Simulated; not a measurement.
The calculation used DFT PBE, scalar-relativistic, plane waves, PAW. All cells share a 420 eV cutoff and Γ-centred k meshes spaced at most about 0.3 Å⁻¹ (about 0.25 or finer for metals, 2π included). No spin polarisation.

Temperature and zero-point effects are left out.

Two relaxed structures of La₄Hf₂O:

A.

```cif
data_structure
_symmetry_space_group_name_H-M 'P4/mmm'
_symmetry_Int_Tables_number 123
_cell_length_a 3.4999
_cell_length_b 3.4999
_cell_length_c 15.3131
_cell_angle_alpha 90.000
_cell_angle_beta 90.000
_cell_angle_gamma 90.000
_cell_volume 187.57
loop_
_atom_site_label
_atom_site_type_symbol
_atom_site_symmetry_multiplicity
_atom_site_Wyckoff_symbol
_atom_site_fract_x
_atom_site_fract_y
_atom_site_fract_z
_atom_site_occupancy
La1 La 2 h 0.50000 0.50000 0.19085 1
La2 La 1 a 0.00000 0.00000 0.00000 1
La3 La 1 d 0.50000 0.50000 0.50000 1
Hf1 Hf 2 g 0.00000 0.00000 0.65403 1
O1 O 1 c 0.50000 0.50000 0.00000 1
```

B.

```cif
data_structure
_symmetry_space_group_name_H-M 'P-3m1'
_symmetry_Int_Tables_number 164
_cell_length_a 3.5160
_cell_length_b 3.5160
_cell_length_c 17.7402
_cell_angle_alpha 90.000
_cell_angle_beta 90.000
_cell_angle_gamma 120.000
_cell_volume 189.93
loop_
_atom_site_label
_atom_site_type_symbol
_atom_site_symmetry_multiplicity
_atom_site_Wyckoff_symbol
_atom_site_fract_x
_atom_site_fract_y
_atom_site_fract_z
_atom_site_occupancy
La1 La 2 d 0.66667 0.33333 0.91468 1
La2 La 2 c 0.00000 0.00000 0.72190 1
Hf1 Hf 2 d 0.66667 0.33333 0.56592 1
O1 O 1 a 0.00000 0.00000 0.00000 1
```

Question: Which would you expect to be lower, and how large is the difference?

Answer: A is lower, by 38 meV/atom. A has space group P4/mmm (No. 123), 26.8 Å³/atom and no gap on its mesh; B has space group P-3m1 (No. 164), 27.1 Å³/atom and no gap. Counting Hf or La atoms around O (for each partner element, those within 1.25 times its shortest distance or 1.15 times the sum of covalent radii, where it is the nearest in units of that sum or under 1.3; a plus sign parts groups by distance over the sum of covalent radii), A has O 4+2 and B has O 6. Both come from invented guesses.

These runs have no spin–orbit coupling, which can matter for Hf. Cells relaxed within their symmetry can be saddle points.
